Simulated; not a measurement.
A crystal relaxed with r2SCAN has space group R3:H (No. 146) and a = 5.186 Å, c = 13.693 Å.

| atom | site | x | y | z |
| --- | --- | --- | --- | --- |
| Ga | 3a | 0.0000 | 0.0000 | 0.1426 |
| Ga | 3a | 0.3333 | 0.6667 | 0.0191 |
| Ga | 3a | 0.3333 | 0.6667 | 0.3166 |
| Y | 3a | 0.6667 | 0.3333 | 0.2059 |
| Xx | 9b | 0.6910 | 0.9440 | 0.2500 |
| Xx | 9b | 0.3458 | 0.0246 | 0.0775 |

r2SCAN gives an indirect gap of 3.67 eV, from k = (0.229, 0.281, -0.104) to Γ; the least direct gap is 3.88 eV at Γ. With HSE06 the valence top lies at k = (0.229, 0.281, -0.104) and the conduction bottom at Γ, 4.73 eV higher; the smallest vertical gap, at Γ, is 4.90 eV. PBE0 gives an indirect gap of 5.45 eV, from k = (0.229, 0.281, -0.104) to Γ; the least direct gap is 5.61 eV at Γ. Meshes: r2SCAN 6×6×6, HSE06 4×4×4, PBE0 4×4×4.

**Question.** Which element is Xx?
A. Se
B. O
C. S
D. Te

**Answer.** B. Xx is O: YGa3O6 on the sites of the corundum structure (relaxed group R3). Around Ga lie 6 O at 1.95–2.09 Å; around Ga lie 6 O at 1.99–2.04 Å; around Ga lie 6 O at 1.92–2.08 Å; around Y lie 6 O at 2.17–2.40 Å; around O lie 3 Ga at 1.92–2.09 Å and 1 Y at 2.17 Å; around O lie 3 Ga at 1.95–2.08 Å and 1 Y at 2.40 Å.

The cell comes from a prototype generator: it can be a known phase or a hypothetical one. Spin polarisation is off.

Spin-orbit coupling is left out.

Where an edge lies off the special points, it is a point of the mesh or the k point where a search put PBE's edge or least direct gap, reused for the other functionals, whose own edges may lie a little apart.

Coordinates of k points refer to the reciprocal vectors of the primitive cell of the runs.

The meshes of the hybrids are coarse, so their gaps aren't converged to the digits shown.

Wall-clock times with 10 atoms in the input: PBE band structure, 21 s; r2SCAN single point, 37 s; PBE relaxation, 2.1 min; r2SCAN relaxation, 2.7 min; PBE0 single point, 3.9 min; HSE06 single point, 4.1 min. They ran on 4 threads of Arm Neoverse N1. Launch command: `dft run input.yaml --threads 4 --pin off --max-ram 6451MiB --backend cpu --events-out ev --progress --plain --runs-dir out`. Each time covers all that its run computed. The hosts were shared, and the program was a development build.
